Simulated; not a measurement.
**Is this Si₅GeC₆ stable against decomposition?**

All numbers below come from DFT PBE, scalar-relativistic, plane waves, PAW. Settings: cutoff 420 eV, Γ-centred meshes spaced at most about 0.3 Å⁻¹ (2π included), Gaussian smearing. No spin polarisation.

The zero of energy is the elements' standard structures at the same level; no fitted shifts are applied.

All energies are static (0 K, no zero-point motion). The reference form of C is held partly by dispersion forces, which this level lacks.

The competitors are the elements and 5 reference phases of this chemical system (from databases or known types: Si7C, Si7Ge, SiC, SiGe, SiGe2), relaxed at the same level; other known phases may be missing.

The candidate was reached from: Si and Ge ordered on wurtzite sites.

```
Si Ge C
1.0
     3.11780    0.00000    0.00000
    -1.55890    2.70010    0.00000
     0.00000    0.00000   15.36523
Si Ge C
5 1 6
Direct
  0.66667 0.33333 0.00528
  0.66667 0.33333 0.33508
  0.66667 0.33333 0.66459
  0.00000 0.00000 0.17021
  0.00000 0.00000 0.49995
  0.00000 0.00000 0.83449
  0.66667 0.33333 0.12952
  0.66667 0.33333 0.45924
  0.66667 0.33333 0.78789
  0.00000 0.00000 0.29437
  0.00000 0.00000 0.62409
  0.00000 0.00000 0.96528
```

Task: Is it stable, and against what?

Result: Not stable. Its formation energy is -0.082 eV/atom. The lowest competing mixture at this composition is this:

```json
{"phase": "Ge", "space group": "-", "source": "element", "share of atoms": "0.0833", "ΔE_f (eV/atom)": "-0.0032"}
{"phase": "C", "space group": "-", "source": "element", "share of atoms": "0.0833", "ΔE_f (eV/atom)": "-0.0002"}
{"phase": "SiC", "space group": "P6_3mc (No. 186)", "source": "Materials Project", "share of atoms": "0.8333", "ΔE_f (eV/atom)": "-0.204"}
```

The lowest database cells of Ge (-0.0032) and C (-0.0002) lie slightly below the reference, hence the non-zero entries.

The mixture lies at -0.170 eV/atom, and the candidate lies 88 meV/atom above it. The candidate matches no cell in the subsets of the Crystallography Open Database and the Materials Project at hand. It is metastable at best. Checks: no imaginary mode on a 3×3×1 q mesh.
